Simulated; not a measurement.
Computed with DFT PBE, scalar-relativistic, plane waves, PAW. Settings: cutoff 420 eV, Γ-centred meshes spaced at most about 0.3 Å⁻¹, and about 0.25 Å⁻¹ or finer for metals (2π included), Gaussian smearing. Spin is collinear in cells that carry moments; the others ran without spin or lost their moments.

Energies over the elements count from the elements' standard structures at the same level (N₂ as a molecule), with no fitted energy shifts.

All energies are static (0 K, no zero-point motion). Only the structures computed here compete, so a lower one can exist. The cell is a metal run without spin; a magnetic state may lie lower.

A search for CaZr2N3 gave 6 distinct relaxed structures. Coordination counts N atoms around Ca and Zr (those within 1.25 times the shortest such distance or 1.15 times the sum of covalent radii; a plus sign parts nearer from farther groups; the shortest distance is added where it is long for a bond). Cells relaxed within their symmetry can be saddle points.

Problem. What is the best candidate for CaZr2N3?

Solution. The one with space group Cmmm (No. 65), reached from: Li2BiO3 type (Cmmm). It has a = 4.605 Å, b = 10.642 Å, c = 3.480 Å, 14.2 Å³/atom, no gap on the mesh. Around Ca lie 6 N at 2.30–2.42 Å and 8 Zr at 3.29 Å; Zr is surrounded by 1 N at 2.05 Å, 4 N at 2.30–2.35 Å, 3 Zr at 3.15–3.17 Å and 4 Ca at 3.29 Å; N on a site of symmetry m2m has 1 Zr at 2.05 Å, 2 Zr at 2.30 Å and 2 Ca at 2.42 Å; around N on a site of symmetry mmm lie 2 Ca at 2.30 Å and 4 Zr at 2.35 Å. Its energy over the elements is −1.31 eV/atom. It lies below the elements, which doesn't yet make it stable against other compounds or structures. An observed structure of this formula, if there is one, may be missing.

```cif
data_structure
_symmetry_space_group_name_H-M 'Cmmm'
_symmetry_Int_Tables_number 65
_cell_length_a 4.6049
_cell_length_b 10.6417
_cell_length_c 3.4798
_cell_angle_alpha 90.000
_cell_angle_beta 90.000
_cell_angle_gamma 90.000
_cell_volume 170.53
loop_
_atom_site_label
_atom_site_type_symbol
_atom_site_symmetry_multiplicity
_atom_site_Wyckoff_symbol
_atom_site_fract_x
_atom_site_fract_y
_atom_site_fract_z
_atom_site_occupancy
Ca1 Ca 2 a 0.00000 0.00000 0.00000 1
Zr1 Zr 4 j 0.00000 0.35112 0.50000 1
N1 N 4 j 0.50000 0.34129 0.50000 1
N2 N 2 b 0.50000 0.00000 0.00000 1
```

Problem. How much higher is the R-3m structure with 18.1 Å³/atom and coordination Ca 6, Zr 3 (reached from: Ce2AlFe3 type (R-3m))?

Solution. 0.68 eV/atom. It has no gap on its mesh.

Problem. How much higher is the P4/mmm structure with 17.8 Å³/atom and coordination Ca 4+8 from 3.0 Å, Zr 4 (reached from: random cell)?

Solution. 0.99 eV/atom. It has no gap on its mesh. It has parallel moments up to 0.5 μB.
